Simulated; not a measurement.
# Calculated with an electronic-structure code: YGeAu, settings compared

Launch command:

```bash
dft run input.yaml --threads 1 --pin off --max-ram 2560MiB --backend cpu --events-out ev --progress --plain --runs-dir out
```

The input file (plane waves):

```yaml
crystal:
  lattice:
    - [4.363758, 0.0, 0.0]
    - [-2.181879, 3.779129, 0.0]
    - [0.0, 0.0, 7.679319]
  atoms:
    - { symbol: Ge, position: [0.3333, 0.6667, 0.775] }
    - { symbol: Ge, position: [0.6666, 0.3333, 0.275] }
    - { symbol: "Y", position: [0.0, 0.0, 0.0] }
    - { symbol: "Y", position: [0.0, 0.0, 0.5] }
    - { symbol: Au, position: [0.3333, 0.6667, 0.234] }
    - { symbol: Au, position: [0.6666, 0.3333, 0.734] }
  symmetry: { tolerance: 0.0003 }
kpoints:
  mp_grid: { grid: [5, 5, 3], shift: [0, 0, 0] }
magnetization:
  spin_polarized: false
scf:
  occupations: { method: cold, width: 0.0916 }
hamiltonian:
  pseudopotentials: { kind: paw }
  xc: lda
basis:
  ecutwfc: 420
output:
  forces: true
  stress: true
  eigenvalues: true
```

Origin of the cell: a known structure type with other elements, at an estimated volume, so it need not be a known compound.

Output of this run (shortened):

```
SCF iter   1: F=—  HF=-41657.819863 eV  Δρ=6.15e-3  dr2=2.82e-2
SCF iter   2: F=—  HF=-41657.816782 eV  S|Δr|=    0.00e0  Δρ=3.48e-3  dr2=1.05e-2
SCF iter   3: F=—  HF=-41657.814226 eV  S|Δr|=    0.00e0  Δρ=5.43e-4  dr2=5.03e-4
SCF iter   4: F=—  HF=-41657.813901 eV  S|Δr|=    0.00e0  Δρ=2.92e-4  dr2=1.12e-4
SCF iter   5: F=—  HF=-41657.813873 eV  S|Δr|=    0.00e0  Δρ=1.19e-4  dr2=1.73e-5
SCF iter   6: F=—  HF=-41657.813881 eV  S|Δr|=    0.00e0  Δρ=3.60e-5  dr2=1.79e-6
SCF iter   7: F=—  HF=-41657.813880 eV  S|Δr|=    0.00e0  Δρ=9.81e-6  dr2=1.68e-7
SCF iter   8: F=-41657.813880 eV  HF=-41657.813880 eV  S|Δr|=    0.00e0  Δρ=2.68e-6  dr2=1.34e-8
SCF 1 converged in 8 iterations: F = -41657.813880 eV  dr2 = 1.34e-8
SCF converged after 8 iterations
Stability not checked: this state was not tested for a lower state beside it, because cold or Methfessel-Paxton smearing, or corrected tetrahedra, fill the levels in a way that the test cannot read (fill_not_monotonic; […]
Free energy (F): -41657.813880 eV
Harris-Foulkes:  -41657.813880 eV  (|F-HF|=5.95e-9)
Internal energy: -41657.807873 eV  (E = F + TS)
E sigma→0 (E₀):  -41657.811878 eV
Entropy (-TS):   -0.006008 eV (-1.001 meV/atom)
Fermi energy:    13.921427 eV
--- Per-component energies (eV) ---
  E_band       = -1018.656068
  E_kinetic    = 2045.560198
  E_local      = -10389.635600  (includes V_loc(G=0)·N_el)
  E_nonlocal   = 1106.522669
  E_hartree    = 4390.581356
  E_xc         = -951.697463
  E_vxc        = -1083.253863  (∫ρ·V_xc dr)
  E_paw        = -28175.940286  (= ΣΔE_a)
  E_vpaw       = -1479.007928  (= ΣTr[D̂ρ^β])
  E_aug_tail   = 0.003169  (compensation charges beyond the density's cutoff)
  E_ewald      = -9688.723174
  E_core_change = 5.521259  (= ΣΔE_core)
  E_smearing   = -0.006008  (= −TS)
  Σ components = -41657.813880   (vs F -41657.813880, Δ=0.00e0)
--- Forces (eV/Å), atoms counted from 1 ---
  atom   1  Ge    -0.000000    -0.000000     0.257758
  atom   2  Ge     0.000000     0.000000     0.257758
  atom   3  Y      0.000000    -0.000000    -0.050370
  atom   4  Y     -0.000000     0.000000    -0.050370
  atom   5  Au    -0.000000    -0.000000    -0.207379
  atom   6  Au    -0.000000     0.000000    -0.207379
  max |Σ_I F_I| component: 1.83e-5 eV/Å
--- Stress (GPa, compression-positive) ---
       -4.927980       0.000000       0.000000
        0.000000      -4.927980       0.000000
        0.000000      -0.000000      -5.341917
  P = ⅓ Tr σ = -5.0660 GPa (-50.660 kbar)
```

The same input was run again with these changes:

1. `basis.xc_grid` default → 3
2. `basis.ecutrho_ratio` default → 9; `basis.ecutwfc` 420 → "33.1 Ry"
3. `hamiltonian.hubbard` default → { sites: [{ species: Au, l: d, u_eff: 8.0 }], double_counting: amf }; `crystal.symmetry` { tolerance: 0.0003 } → { detect: false }
4. `scf.occupations` { method: cold, width: 0.0916 } → { method: fixed }; `scf.max_iter` default → 50

```tsv
run	end	SCF iterations	P (GPa)	max force component (eV/Å)	gap on mesh (eV)	moment (μB)	ΔE(σ→0) (meV/atom)
base	converged	8	-5.07	0.258	none	–	0
1	converged	8	-5.07	0.258	none	–	0.00
2	converged	8	-5.07	0.258	none	–	-0.32
3	converged	10	-5.07	0.252	none	–	–
4	converged	7	-4.78	0.261	none	–	9.44
```

Energies are compared only where functional, datasets, charge and starting cell are the same.

Not properties of the system: run 4 (fixed occupations whatever the gap).

Caveats of the base run: no spin-orbit coupling, though heavy elements are present; the k mesh is coarse if the cell is a metal.

The base run took 2.6 s of wall time on 1 CPU thread(s) of a shared host, from the program's own first density.
